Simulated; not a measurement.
Input

```yaml
crystal:
  lattice:
    - [0.0, 3.7652819283, 3.7652819283]
    - [3.7652819283, 0.0, 3.7652819283]
    - [3.7652819283, 3.7652819283, 0.0]
  atoms:
    - { symbol: Hg, position: [0.125, 0.125, 0.125] }
    - { symbol: Hg, position: [0.875, 0.875, 0.875] }
hamiltonian:
  xc: pbe
  pseudopotentials:
    kind: paw
    paw:
      Hg: "pseudopotentials/Hg.paw"
basis:
  ecutwfc: 420
  fft_grid_basis: typed
kpoints:
  mp_grid: { grid: [8, 8, 8], shift: [0, 0, 0] }
magnetization:
  spin_polarized: false
scf:
  occupations: { method: fermi_dirac, width: 0.1 }
  lower_state_search: "off"
output:
  stress: true
  write_density: true
  write_potential: true
  elf: true
  volumetric_format: npy
```

Output

```
Engine: dft, x86_64-unknown-linux-gnu
Pseudopotentials: kind: paw
Pseudopotential: Hg, paw, valence charge 20, recommended cutoff 420 eV (normal) 
Functional definition: PBE
  parameter kappa = 0.804
  parameter beta = 0.06672455060314922
  exchange = pbe_x(kappa = kappa, mu = beta*pi^2/3)
  correlation = pbe_c(beta = beta)
Crystal: 2 atoms, lattice volume = 106.763 Å³
Basis set: ecut = 420 eV, 2085 PW (Γ)
Bands: 24, of which v1, the nominal top of the filled ones, is band 20 counted from 1 (19 counted from 0)
Symmetry: 48 space group operations
Space group: Fd-3m (ITA 227), of the structure as read, at distance tolerance 4.7e-5 Å
k-points: 29 of 512
Non-local potential: Hg, projectors of the file, l = 0: 3, l = 1: 2, l = 2: 2, l = 3: 1
PAW form: soft (Blöchl's): semilocal exchange-correlation on the pseudo side does not see the compensation charge
PAW one-centre angular grid: Hg, 590 points (default); XC on 64 Gauss nodes
Initial density: superposition of atomic densities (neutral atoms: chi_scale 0, normalization atom), corrected by the library's trained network
Initial wavefunctions: pseudopotential atomic-orbital guess
Functional: x = pbe(κ = 0.804, μ = 0.2195149727645171), c = pbe(β = 0.06672455060314922)
SCF iter   1: F=—  HF=-27626.749814 eV  |F-HF|=—  |Δ(HF+E_count)|=         —  Δρ=1.69e-3  dr2=4.40e-3  ethr=1.77e-3  ⟨swp⟩=5.4  Hψ=2776  notcnv=0
SCF iter   2: F=—  HF=-27626.751002 eV  |F-HF|=—  |Δ(HF+E_count)|=   1.19e-3  Δρ=8.83e-4  dr2=5.81e-4  ethr=1.10e-5  ⟨swp⟩=2.0  Hψ=1276  notcnv=0
SCF iter   3: F=—  HF=-27626.751171 eV  |F-HF|=—  |Δ(HF+E_count)|=   1.69e-4  Δρ=3.42e-4  dr2=1.42e-4  ethr=1.45e-6  ⟨swp⟩=2.0  Hψ=1213  notcnv=0
SCF iter   4: F=—  HF=-27626.751183 eV  |F-HF|=—  |Δ(HF+E_count)|=   1.20e-5  Δρ=5.53e-5  dr2=1.35e-6  ethr=3.55e-7  ⟨swp⟩=2.0  Hψ=1043  notcnv=0
SCF iter   5: F=—  HF=-27626.751186 eV  |F-HF|=—  |Δ(HF+E_count)|=   2.20e-6  Δρ=4.75e-6  dr2=1.69e-8  ethr=3.37e-9  ⟨swp⟩=2.0  Hψ=1058  notcnv=0
SCF iter   6: F=-27626.751186 eV  HF=-27626.751186 eV  |F-HF|=2.04e-10  |Δ(HF+E_count)|=   2.24e-9  Δρ=1.25e-6  dr2=1.10e-9  ethr=4.22e-11  ⟨swp⟩=5.0  Hψ=3789  notcnv=0
SCF 1 converged in 6 iterations: F = -27626.751186 eV  dr2 = 1.10e-9
SCF converged after 6 iterations
Free energy (F): -27626.751186 eV
Harris-Foulkes:  -27626.751186 eV  (|F-HF|=2.04e-10)
Internal energy: -27626.745223 eV  (E = F + TS)
E sigma→0 (E₀):  -27626.748204 eV
Entropy (-TS):   -0.005963 eV (-2.981 meV/atom)
Fermi energy:    4.855783 eV
--- Per-component energies (eV) ---
  E_band       = -1172.975221
  E_kinetic    = 1210.327978
  E_local      = -7945.366635  (includes V_loc(G=0)·N_el)
  E_nonlocal   = 145.626794
  E_hartree    = 3415.088861
  E_xc         = -440.105598
  E_vxc        = -523.049895  (∫ρ·V_xc dr)
  E_paw        = -19892.149870  (= ΣΔE_a)
  E_vpaw       = -890.695344  (= ΣTr[D̂ρ^β])
  E_aug_tail   = 0.001859  (compensation charges beyond the density's cutoff)
  E_ewald      = -4120.168613
  E_smearing   = -0.005963  (= −TS)
  E_closure    = 0.000000  (closes the sum)
  Σ components = -27626.751186   (vs F -27626.751186, Δ=0.00e0)
--- Stress (GPa, compression-positive) ---
        0.052047      -0.000000       0.000000
       -0.000000       0.052047       0.000000
        0.000000       0.000000       0.052047
  P = ⅓ Tr σ = 0.0520 GPa (0.520 kbar)
--- Band table (eV; the first three rows and the last of 29) ---
  k-point 0: bands = ["-109.9637", "-109.9631", "-58.4167", "-58.4167", "-58.4167", "-58.4079", "-58.4079", "-58.4079", "-2.1644", "-2.1644", "-2.1644", "-2.1253", "-2.1253", "-1.6146", "-1.6146", "-1.6146", "-1.5133", "-1.5133", "-1.2544", "5.0734", "8.3408", "8.3408", "8.3408", "9.6494"]
  k-point 1: bands = ["-109.9637", "-109.9632", "-58.4168", "-58.4168", "-58.4166", "-58.4080", "-58.4078", "-58.4078", "-2.1909", "-2.1909", "-2.1657", "-2.0885", "-2.0885", "-1.6759", "-1.6299", "-1.6299", "-1.5016", "-1.5016", "-1.0838", "4.6523", "7.8670", "8.0544", "8.0544", "9.8372"]
  k-point 2: bands = ["-109.9637", "-109.9632", "-58.4170", "-58.4170", "-58.4162", "-58.4084", "-58.4076", "-58.4076", "-2.2113", "-2.2113", "-2.1692", "-2.0475", "-2.0475", "-1.7587", "-1.6507", "-1.6507", "-1.4853", "-1.4853", "-0.6801", "3.6859", "7.2615", "7.6159", "7.6159", "10.3943"]
  k-point 28: bands = ["-109.9634", "-109.9634", "-58.4178", "-58.4178", "-58.4123", "-58.4123", "-58.4068", "-58.4068", "-2.2730", "-2.2730", "-2.0457", "-2.0457", "-1.8520", "-1.8520", "-1.7857", "-1.7857", "-1.4001", "-1.4001", "1.2395", "1.2395", "5.4905", "5.4905", "9.9710", "9.9710"]
```

Command:

```sh
dft run input.yaml --threads 1 --pin off --max-ram 3584MiB --backend cpu --events-out ev --progress --plain --runs-dir out
```

On 1 thread of Intel(R) Xeon(R) Platinum 8259CL CPU @ 2.50GHz (Skylake/Cascade Lake) (shared host) this took about 7.9 s of wall time and 6.4 s of CPU time.
